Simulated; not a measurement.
**Two states of TiClO**

```
O Cl Ti
1.0
     3.81020    0.07416   -0.02024
     0.06584    3.38249   -0.15951
    -0.04301   -0.38181    7.86639
O Cl Ti
2 2 2
Direct
  0.78953 0.74065 0.94743
  0.23465 0.25139 0.05417
  0.24715 0.22439 0.65942
  0.75293 0.73611 0.32863
  0.26244 0.76900 0.87868
  0.72684 0.25485 0.11603
```

The numbers come from plane-wave PAW DFT: r2SCAN, with U_eff = 2.13 eV on Ti d (atomic projectors), 500 eV, 5×5×3 (shifted by 0.5, 0.5, 0 steps) k points, cold occupations (width 0.0141 eV). Nothing was relaxed.

State A: Ti5 up, Ti6 up (collinear spin). State B: Ti5 up, Ti6 down (collinear spin).

Question: Which state is lower, and how do they differ?

Answer: State A is lower by 1.1 meV an atom at zero smearing.

```tsv
state	free energy (meV/atom)	largest moment in a small sphere (μB)	net moment (μB/cell)	gap on mesh (eV)	pressure (GPa)	largest force (eV/Å)
A	0.0	0.69	2.00	1.41	6.5	2.16
B	1.1	0.68	0.00	1.60	6.6	2.18
```

Origin: a strained cell with displaced atoms, so it need not be a known compound. Caveats: an odd or shifted mesh can miss the band edges, so this level's true gap may be smaller; atoms or cell far from equilibrium.

Of two timed runs behind this (inputs of 6 atoms), the shorter took 2.9 min of wall time and the longer 3.6 min, on one thread (processor not recorded). The program was a development build.
